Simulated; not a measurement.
A relaxed cell of ZrSi4Pd is given with its symmetry left out. The cell was found from a structure generator's guess, not taken from experiment.

Computed with DFT PBE, scalar-relativistic, plane waves, PAW. Cutoff 420 eV, Γ-centred mesh, Gaussian smearing, no spin polarisation.

```cif
data_structure
_symmetry_space_group_name_H-M 'P 1'
_symmetry_Int_Tables_number 1
_cell_length_a 4.3585
_cell_length_b 4.3585
_cell_length_c 5.7390
_cell_angle_alpha 90.000
_cell_angle_beta 90.000
_cell_angle_gamma 120.000
_cell_volume 94.41
loop_
_atom_site_label
_atom_site_type_symbol
_atom_site_fract_x
_atom_site_fract_y
_atom_site_fract_z
_atom_site_occupancy
Zr1 Zr 0.00000 0.00000 0.00000 1
Si1 Si 0.33333 0.66667 0.71442 1
Si2 Si 0.33333 0.66667 0.28558 1
Si3 Si 0.66667 0.33333 0.28558 1
Si4 Si 0.66667 0.33333 0.71442 1
Pd1 Pd 0.00000 0.00000 0.50000 1
```

The zero of energy is the elements' standard structures at the same level; no fitted shifts are applied.

(1) Find its symmetry and describe it.

(2) How far does it lie from the elements in energy?

(3) Is it a metal?

Results:

(1) P6/mmm (No. 191). Conventional cell: a = 4.359 Å, c = 5.739 Å. Around Zr lie 2 Pd at 2.87 Å and 12 Si at 3.00 Å; around Si lie 4 Si at 2.46–2.52 Å, 3 Pd at 2.80 Å and 3 Zr at 3.00 Å; Pd has 12 Si at 2.80 Å and 2 Zr at 2.87 Å.

(2) −0.11 eV/atom.

(3) Yes, bands cross the Fermi level on the 12×12×8 mesh.

The last run used a 12×12×8 mesh (in the run's order of axes) for its 6-atom cell and Gaussian smearing of 0.10 eV. Symmetry constrained the relaxation, so the result can be a saddle point. Another cell of ZrSi4Pd relaxed alike, in P4/mmm, lies 214 meV/atom lower, so this cell isn't the stable form at this level.

Wall time of the runs with 6 atoms in the input, where recorded: PBE single point (2 runs), 2 to 6.2 s each; PBE cell relaxation (3 runs), 26 to 52 s each. They ran on one thread of Intel Xeon 6975P-C (Granite Rapids). Launch command: `dft run input.yaml --threads 1 --pin off --max-ram 2560MiB --backend cpu --events-out ev --progress --plain --runs-dir out`. This isn't a like-for-like benchmark. The hosts were shared with other jobs. The program was a development build.
